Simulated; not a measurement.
**H interstitial in EuF2, calculated**

Level of theory: PBEsol+U (Eu 6 eV), collinear spin, scalar-relativistic; plane waves to 420 eV (PAW set soft_2), k-mesh 2×2×2.

The relaxed host crystal (Kohn–Sham gap 2.30 eV):

```yaml
crystal:
  lattice:
    - [0.00000, 2.89815, 2.89815]
    - [2.89815, 0.00000, 2.89815]
    - [2.89815, 2.89815, 0.00000]
  atoms:
    - { symbol: Eu, position: [0.00000, 0.00000, 0.00000] }
    - { symbol: F, position: [0.25000, 0.25000, 0.25000] }
    - { symbol: F, position: [0.75000, 0.75000, 0.75000] }
```

Supercell of 24 atoms, rows of the matrix [[0,-2,2],[0,0,2],[-2,0,2]] times the cell vectors; H interstitial at (0.500, 0.500, 0.500) in fractions of the cell above. Atoms are relaxed at the host's cell, from a start shaken by 0.05 Å near the defect.

**Question.** How does the lattice relax around the defect, and where do the electrons go?

**Answer.** Distances from the added H (Å), by shell of the perfect crystal:

```csv
shell,perfect crystal,"relaxed, charge 0"
8 F,2.51,2.53
6 Eu,2.90,2.90
```

```
charge  moment of the cell (μB)  moment on H (μB)  gap of the cell on the mesh (eV)           carriers
     0                    57.00              0.74                              0.24  none in the bands
```

On this mesh the host's own supercell has a gap of 2.30 eV.

Formation energy of the neutral defect: 2.35 eV, taking atoms from and to the elements' standard states (no corrections for gases), so it belongs to those chemical potentials alone.

Relaxed cell at charge 0:

```
EuF2 H_i charge 0
1.0
     0.0000    5.7963   -5.7963
     5.7963    5.7963    0.0000
     5.7963    0.0000   -5.7963
Eu F H
8 16 1
Direct
  0.9993 0.0007 0.5000
  0.9992 0.5002 0.5000
  0.4985 0.0007 0.5001
  0.4990 0.5002 0.5003
  0.9986 0.0007 0.0003
  0.9992 0.5001 0.0006
  0.4984 0.0005 0.0009
  0.4983 0.5000 0.0007
  0.3736 0.3753 0.3749
  0.3734 0.8760 0.3753
  0.8747 0.3750 0.3752
  0.8748 0.8762 0.3729
  0.3738 0.3749 0.8761
  0.3713 0.8760 0.8765
  0.8742 0.3733 0.8761
  0.8745 0.8763 0.8760
  0.1239 0.1257 0.1255
  0.1237 0.6251 0.1254
  0.6231 0.1254 0.1258
  0.6232 0.6242 0.1278
  0.1241 0.1256 0.6248
  0.1265 0.6244 0.6246
  0.6230 0.1278 0.6245
  0.6230 0.6246 0.6245
  0.7491 0.7510 0.7500
```

Caveats: open f or d shells may hold a state above the lowest; semilocal functionals make gaps too small, which shifts levels too; small supercell, so energies and levels can be off by tenths of an eV; one random start near the defect, so other minima are possible.

Cost: 4 of the runs behind this (inputs of 3 to 25 atoms) took 1.3 to 34 s of wall time each, on 8 threads of Intel Xeon 6975P-C (Granite Rapids). Among them: PBEsol+U cell relaxation (3 atoms), 3.2 s; PBEsol+U single point (24 atoms), 5.2 s; PBEsol+U relaxation (25 atoms), 34 s. Launch command: `dft run input.yaml --threads 8 --pin off --max-ram 14336MiB --backend cpu --events-out ev --progress --plain --runs-dir out`. The times give a sense of scale, and aren't a controlled comparison. The machines were shared with other jobs. The program was a development build.
